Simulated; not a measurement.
# CdO (Pm-3m): compression over a wide range, part 2 of 2

How does CdO (Pm-3m) respond to strong compression and slight expansion?

DFT PBEsol, scalar-relativistic, plane waves, PAW. Earlier steps stand in the parts before.

## (7) Volume × 0.8

File input.yaml:

```yaml
crystal:
  lattice:
    - [2.6747726953, 0.0, 0.0]
    - [0.0, 2.6747726953, 0.0]
    - [0.0, 0.0, 2.6747726953]
  atoms:
    - { symbol: Cd, position: [0.0, 0.0, 0.0] }
    - { symbol: O, position: [0.5, 0.5, 0.5] }
basis:
  ecutwfc: 420
  ecutrho_ratio: 4
kpoints:
  mp_grid: { grid: [12, 12, 12] }
hamiltonian:
  xc: pbesol
scf:
  occupations: { method: gaussian, width: 0.05 }
output:
  forces: true
  stress: true
  eigenvalues: true
```

On the command line:

```bash
> dft run input.yaml --threads 1 --pin off --max-ram 2560MiB --backend cpu --events-out ev --progress --plain --runs-dir out
```

Log (excerpt; [...] marks lines left out):

```text
Warning: RAYON_NUM_THREADS=1 ignored (pool sized by the plan → 1); use --threads N
[...]
Pseudopotentials: kind: paw
Pseudopotential: Cd, paw, valence charge 20, recommended cutoff 420 eV (normal), Cd.paw
Pseudopotential: O, paw, valence charge 6, recommended cutoff 420 eV (normal), O.paw
Functional definition: PBEsol
[...]
Crystal: 2 atoms, lattice volume = 19.136 Å³
Basis set: ecut = 420 eV, 365 PW (Γ), exchange–correlation on 36×36×36 points (8 copies of the dense FFT grid, shifted against one another)
Bands: 17, of which v1, the nominal top of the filled ones, is band 13 counted from 1 (12 counted from 0)
Symmetry: 48 space group operations
Space group: Pm-3m (ITA 221), of the structure as read, at distance tolerance 2.7e-5 Å
k-points: 84 of 1728
[...]
SCF iter   1: F=—  HF=-8743.037782 eV  |F-HF|=—  |Δ(HF+E_count)|=         —  Δρ=1.19e-2  dr2=1.98e-2  ethr=1.77e-3  ⟨swp⟩=4.5  Hψ=6076  notcnv=0
[...]
SCF iter   6: F=-8743.031704 eV  HF=-8743.031704 eV  |F-HF|=5.46e-12  |Δ(HF+E_count)|=   4.00e-9  Δρ=9.55e-7  dr2=4.73e-11  ethr=1.08e-11  ⟨swp⟩=1.3  Hψ=4144  notcnv=0
[...]
SCF converged after 6 iterations
Free energy (F): -8743.031704 eV
[...]
E sigma→0 (E₀):  -8743.031672 eV
Entropy (-TS):   -0.000065 eV (-0.033 meV/atom)
Fermi energy:    19.545233 eV
[...]
--- Forces (eV/Å), atoms counted from 1 ---
  atom   1  Cd     0.00000000     0.00000000     0.00000000
  atom   2  O      0.00000000    -0.00000000     0.00000000
[...]
--- Stress (GPa, compression-positive) ---
       57.600219       0.000000      -0.000000
        0.000000      57.600219       0.000000
        0.000000       0.000000      57.600219
  P = ⅓ Tr σ = 57.6002 GPa (576.002 kbar)
--- Band table (eV; the first three rows and the last of 84) ---
  k-point 0: bands = ["-81.8290", "-42.9035", "-42.9035", "-42.9035", "0.1486", "10.1095", "10.1095", "12.8571", "12.8571", "12.8571", "17.5966", "17.5966", "17.5966", "19.0023", "35.2018", "35.2018", "38.6209"]
[...]
```

Run time: 0.79 s. Hardware: 1 thread of Intel Xeon 6975P-C (Granite Rapids), shared host; peak memory 0.34 GiB.

In short: volume 9.568 Å³/atom, pressure 57.60 GPa, no gap.

## (8) Volume × 0.76

input.yaml: that of step 7 with these lines changed.

```diff
@@ -2,5 +2,5 @@
   lattice:
-    - [2.6747726953, 0.0, 0.0]
-    - [0.0, 2.6747726953, 0.0]
-    - [0.0, 0.0, 2.6747726953]
+    - [2.629428805, 0.0, 0.0]
+    - [0.0, 2.629428805, 0.0]
+    - [0.0, 0.0, 2.629428805]
   atoms:
```

On the command line:

```bash
> dft run input.yaml --threads 1 --pin off --max-ram 2560MiB --backend cpu --events-out ev --progress --plain --runs-dir out
```

Log (excerpt; [...] marks lines left out):

```text
Warning: RAYON_NUM_THREADS=1 ignored (pool sized by the plan → 1); use --threads N
[...]
Pseudopotentials: kind: paw
Pseudopotential: Cd, paw, valence charge 20, recommended cutoff 420 eV (normal), Cd.paw
Pseudopotential: O, paw, valence charge 6, recommended cutoff 420 eV (normal), O.paw
Functional definition: PBEsol
[...]
Crystal: 2 atoms, lattice volume = 18.180 Å³
Basis set: ecut = 420 eV, 365 PW (Γ), exchange–correlation on 36×36×36 points (8 copies of the dense FFT grid, shifted against one another)
Bands: 17, of which v1, the nominal top of the filled ones, is band 13 counted from 1 (12 counted from 0)
Symmetry: 48 space group operations
Space group: Pm-3m (ITA 221), of the structure as read, at distance tolerance 2.6e-5 Å
k-points: 84 of 1728
[...]
SCF iter   1: F=—  HF=-8742.628077 eV  |F-HF|=—  |Δ(HF+E_count)|=         —  Δρ=1.13e-2  dr2=1.64e-2  ethr=1.77e-3  ⟨swp⟩=4.2  Hψ=6030  notcnv=0
[...]
SCF iter   6: F=-8742.623033 eV  HF=-8742.623033 eV  |F-HF|=9.64e-11  |Δ(HF+E_count)|=   2.74e-9  Δρ=1.37e-6  dr2=1.58e-10  ethr=1.48e-11  ⟨swp⟩=1.7  Hψ=4191  notcnv=0
[...]
SCF converged after 6 iterations
Free energy (F): -8742.623033 eV
[...]
E sigma→0 (E₀):  -8742.623001 eV
Entropy (-TS):   -0.000064 eV (-0.032 meV/atom)
Fermi energy:    20.946770 eV
[...]
--- Forces (eV/Å), atoms counted from 1 ---
  atom   1  Cd    -0.00000000     0.00000000    -0.00000000
  atom   2  O      0.00000000    -0.00000000     0.00000000
[...]
--- Stress (GPa, compression-positive) ---
       80.222123       0.000000       0.000000
        0.000000      80.222123       0.000000
        0.000000       0.000000      80.222123
  P = ⅓ Tr σ = 80.2221 GPa (802.221 kbar)
--- Band table (eV; the first three rows and the last of 84) ---
  k-point 0: bands = ["-80.5399", "-41.6080", "-41.6080", "-41.6080", "1.0052", "11.1649", "11.1649", "14.2000", "14.2000", "14.2000", "18.7831", "18.7831", "18.7831", "20.7019", "36.9295", "36.9295", "40.7356"]
[...]
```

Wall time 0.78 s (1 thread of Intel Xeon 6975P-C (Granite Rapids), shared host); peak memory 0.34 GiB.

Result: volume 9.090 Å³/atom, pressure 80.22 GPa, a metal on this mesh.

## (9) Volume × 0.72

input.yaml: that of step 8 with these lines changed.

```diff
@@ -2,5 +2,5 @@
   lattice:
-    - [2.629428805, 0.0, 0.0]
-    - [0.0, 2.629428805, 0.0]
-    - [0.0, 0.0, 2.629428805]
+    - [2.5824646435, 0.0, 0.0]
+    - [0.0, 2.5824646435, 0.0]
+    - [0.0, 0.0, 2.5824646435]
   atoms:
@@ -12,3 +12,3 @@
 kpoints:
-  mp_grid: { grid: [12, 12, 12] }
+  mp_grid: { grid: [14, 14, 14] }
 hamiltonian:
```

On the command line:

```bash
> dft run input.yaml --threads 1 --pin off --max-ram 2560MiB --backend cpu --events-out ev --progress --plain --runs-dir out
```

Log (excerpt; [...] marks lines left out):

```text
Warning: RAYON_NUM_THREADS=1 ignored (pool sized by the plan → 1); use --threads N
[...]
Pseudopotentials: kind: paw
Pseudopotential: Cd, paw, valence charge 20, recommended cutoff 420 eV (normal), Cd.paw
Pseudopotential: O, paw, valence charge 6, recommended cutoff 420 eV (normal), O.paw
Functional definition: PBEsol
[...]
Crystal: 2 atoms, lattice volume = 17.223 Å³
Basis set: ecut = 420 eV, 341 PW (Γ), exchange–correlation on 36×36×36 points (8 copies of the dense FFT grid, shifted against one another)
Bands: 17, of which v1, the nominal top of the filled ones, is band 13 counted from 1 (12 counted from 0)
Symmetry: 48 space group operations
Space group: Pm-3m (ITA 221), of the structure as read, at distance tolerance 2.6e-5 Å
k-points: 120 of 2744
[...]
SCF iter   1: F=—  HF=-8742.064498 eV  |F-HF|=—  |Δ(HF+E_count)|=         —  Δρ=1.06e-2  dr2=1.35e-2  ethr=1.77e-3  ⟨swp⟩=4.1  Hψ=8623  notcnv=0
[...]
SCF iter   6: F=-8742.060484 eV  HF=-8742.060484 eV  |F-HF|=3.64e-11  |Δ(HF+E_count)|=   3.35e-9  Δρ=2.35e-6  dr2=3.53e-10  ethr=2.97e-10  ⟨swp⟩=2.0  Hψ=7189  notcnv=0
[...]
SCF converged after 6 iterations
Free energy (F): -8742.060484 eV
[...]
E sigma→0 (E₀):  -8742.060480 eV
Entropy (-TS):   -0.000008 eV (-0.004 meV/atom)
Fermi energy:    22.559615 eV
[...]
--- Forces (eV/Å), atoms counted from 1 ---
  atom   1  Cd    -0.00000000     0.00000000     0.00000000
  atom   2  O      0.00000000    -0.00000000     0.00000000
[...]
--- Stress (GPa, compression-positive) ---
      109.394037       0.000000       0.000000
        0.000000     109.394037       0.000000
        0.000000       0.000000     109.394037
  P = ⅓ Tr σ = 109.3940 GPa (1093.940 kbar)
--- Band table (eV; the first three rows and the last of 120) ---
  k-point 0: bands = ["-79.1197", "-40.1789", "-40.1789", "-40.1789", "1.9486", "12.3181", "12.3181", "15.6832", "15.6832", "15.6832", "20.1004", "20.1004", "20.1004", "22.6122", "38.8351", "38.8351", "43.0751"]
[...]
```

Wall time 1 s (1 thread of Intel Xeon 6975P-C (Granite Rapids), shared host); peak memory 0.35 GiB.

Result: volume 8.611 Å³/atom, pressure 109.39 GPa, mesh gap 0.13 eV.

## (10) Volume × 0.68

input.yaml: that of step 9 with these lines changed.

```diff
@@ -2,5 +2,5 @@
   lattice:
-    - [2.5824646435, 0.0, 0.0]
-    - [0.0, 2.5824646435, 0.0]
-    - [0.0, 0.0, 2.5824646435]
+    - [2.5337272159, 0.0, 0.0]
+    - [0.0, 2.5337272159, 0.0]
+    - [0.0, 0.0, 2.5337272159]
   atoms:
```

On the command line:

```bash
> dft run input.yaml --threads 1 --pin off --max-ram 2560MiB --backend cpu --events-out ev --progress --plain --runs-dir out
```

Log (excerpt; [...] marks lines left out):

```text
Warning: RAYON_NUM_THREADS=1 ignored (pool sized by the plan → 1); use --threads N
[...]
Pseudopotentials: kind: paw
Pseudopotential: Cd, paw, valence charge 20, recommended cutoff 420 eV (normal), Cd.paw
Pseudopotential: O, paw, valence charge 6, recommended cutoff 420 eV (normal), O.paw
Functional definition: PBEsol
[...]
Crystal: 2 atoms, lattice volume = 16.266 Å³
Basis set: ecut = 420 eV, 305 PW (Γ), exchange–correlation on 36×36×36 points (8 copies of the dense FFT grid, shifted against one another)
Bands: 17, of which v1, the nominal top of the filled ones, is band 13 counted from 1 (12 counted from 0)
Symmetry: 48 space group operations
Space group: Pm-3m (ITA 221), of the structure as read, at distance tolerance 2.5e-5 Å
k-points: 120 of 2744
[...]
SCF iter   1: F=—  HF=-8741.301725 eV  |F-HF|=—  |Δ(HF+E_count)|=         —  Δρ=1.02e-2  dr2=1.14e-2  ethr=1.77e-3  ⟨swp⟩=4.1  Hψ=8659  notcnv=0
[...]
SCF iter   6: F=-8741.298677 eV  HF=-8741.298677 eV  |F-HF|=5.82e-11  |Δ(HF+E_count)|=  8.08e-10  Δρ=1.90e-6  dr2=2.48e-10  ethr=2.78e-11  ⟨swp⟩=2.0  Hψ=6306  notcnv=0
[...]
SCF converged after 6 iterations
Free energy (F): -8741.298677 eV
[...]
E sigma→0 (E₀):  -8741.298677 eV
Fermi energy:    24.506689 eV
[...]
--- Forces (eV/Å), atoms counted from 1 ---
  atom   1  Cd    -0.00000000     0.00000000     0.00000000
  atom   2  O      0.00000000     0.00000000     0.00000000
[...]
--- Stress (GPa, compression-positive) ---
      147.469908       0.000000       0.000000
       -0.000000     147.469908       0.000000
        0.000000       0.000000     147.469908
  P = ⅓ Tr σ = 147.4699 GPa (1474.699 kbar)
--- Band table (eV; the first three rows and the last of 120) ---
  k-point 0: bands = ["-77.5469", "-38.5937", "-38.5937", "-38.5937", "2.9922", "13.5850", "13.5850", "17.3305", "17.3305", "17.3305", "21.5677", "21.5677", "21.5677", "24.7703", "40.9470", "40.9470", "45.6667"]
[...]
```

Wall time 1 s (1 thread of Intel Xeon 6975P-C (Granite Rapids), shared host); peak memory 0.35 GiB.

Result: volume 8.133 Å³/atom, pressure 147.47 GPa, mesh gap 0.54 eV.

## (11) Volume × 0.64

input.yaml: that of step 10 with these lines changed.

```diff
@@ -2,5 +2,5 @@
   lattice:
-    - [2.5337272159, 0.0, 0.0]
-    - [0.0, 2.5337272159, 0.0]
-    - [0.0, 0.0, 2.5337272159]
+    - [2.4830390149, 0.0, 0.0]
+    - [0.0, 2.4830390149, 0.0]
+    - [0.0, 0.0, 2.4830390149]
   atoms:
```

On the command line:

```bash
> dft run input.yaml --threads 1 --pin off --max-ram 2560MiB --backend cpu --events-out ev --progress --plain --runs-dir out
```

Log (excerpt; [...] marks lines left out):

```text
Warning: RAYON_NUM_THREADS=1 ignored (pool sized by the plan → 1); use --threads N
[...]
Pseudopotentials: kind: paw
Pseudopotential: Cd, paw, valence charge 20, recommended cutoff 420 eV (normal), Cd.paw
Pseudopotential: O, paw, valence charge 6, recommended cutoff 420 eV (normal), O.paw
Functional definition: PBEsol
[...]
Crystal: 2 atoms, lattice volume = 15.309 Å³
Basis set: ecut = 420 eV, 305 PW (Γ), exchange–correlation on 36×36×36 points (8 copies of the dense FFT grid, shifted against one another)
Bands: 17, of which v1, the nominal top of the filled ones, is band 13 counted from 1 (12 counted from 0)
Symmetry: 48 space group operations
Space group: Pm-3m (ITA 221), of the structure as read, at distance tolerance 2.5e-5 Å
k-points: 120 of 2744
[...]
SCF iter   1: F=—  HF=-8740.277091 eV  |F-HF|=—  |Δ(HF+E_count)|=         —  Δρ=9.51e-3  dr2=8.84e-3  ethr=1.77e-3  ⟨swp⟩=4.2  Hψ=8763  notcnv=0
[...]
SCF iter   6: F=-8740.275430 eV  HF=-8740.275430 eV  |F-HF|=1.87e-10  |Δ(HF+E_count)|=   4.99e-8  Δρ=2.09e-6  dr2=3.62e-10  ethr=6.76e-11  ⟨swp⟩=1.9  Hψ=6855  notcnv=0
[...]
SCF converged after 6 iterations
Free energy (F): -8740.275430 eV
[...]
E sigma→0 (E₀):  -8740.275430 eV
Fermi energy:    26.722156 eV
[...]
--- Forces (eV/Å), atoms counted from 1 ---
  atom   1  Cd    -0.00000000     0.00000000    -0.00000000
  atom   2  O      0.00000000    -0.00000000     0.00000000
[...]
--- Stress (GPa, compression-positive) ---
      197.529968      -0.000000      -0.000000
       -0.000000     197.529968       0.000000
        0.000000       0.000000     197.529968
  P = ⅓ Tr σ = 197.5300 GPa (1975.300 kbar)
--- Band table (eV; the first three rows and the last of 120) ---
  k-point 0: bands = ["-75.7961", "-36.8253", "-36.8253", "-36.8253", "4.1569", "14.9837", "14.9837", "19.1711", "19.1711", "19.1711", "23.2103", "23.2103", "23.2103", "27.2233", "43.2994", "43.2994", "48.5548"]
[...]
```

Wall time 0.96 s (1 thread of Intel Xeon 6975P-C (Granite Rapids), shared host); peak memory 0.35 GiB.

This gives: volume 7.655 Å³/atom, pressure 197.53 GPa, mesh gap 1.01 eV.

## (12) The curve

| volume (Å³/atom) | energy above the lowest (meV/atom) | pressure (GPa) | gap on the mesh (eV) | space group |
| --- | --- | --- | --- | --- |
| 7.655 | 1724.8 | 197.5 | 1.01 | Pm-3m |
| 8.133 | 1213.2 | 147.5 | 0.54 | Pm-3m |
| 8.611 | 832.3 | 109.4 | 0.13 | Pm-3m |
| 9.090 | 551.0 | 80.2 | 0.00 | Pm-3m |
| 9.568 | 346.7 | 57.6 | 0.00 | Pm-3m |
| 10.047 | 202.1 | 40.0 | 0.00 | Pm-3m |
| 10.525 | 104.1 | 26.3 | 0.00 | Pm-3m |
| 11.003 | 42.4 | 15.4 | 0.00 | Pm-3m |
| 11.482 | 9.8 | 6.8 | 0.00 | Pm-3m |
| 11.960 | 0.0 | 0.0 | 0.00 | Pm-3m |
| 12.439 | 8.4 | -5.4 | 0.00 | Pm-3m |

## (13) Results

The summary covers parts 1 to 2. Changes of volume or cell count from the first structure of part 1.

| quantity | value |
| --- | --- |
| range of pressure | -5.4 to 197.5 GPa |
| V0 (fit) | 11.96 Å³/atom |
| B0 (fit) | 152 GPa |
| B0′ (fit) | 4.74 |

A third-order Birch-Murnaghan fit follows the points with an rms miss of 0.09 meV/atom. The k mesh is not the same at all volumes. Symmetry fixes shape and sites, so only the volume changes. The gap is zero at the larger volumes and opens under compression; semilocal functionals close small gaps early. Other structures may be lower in enthalpy at these pressures.
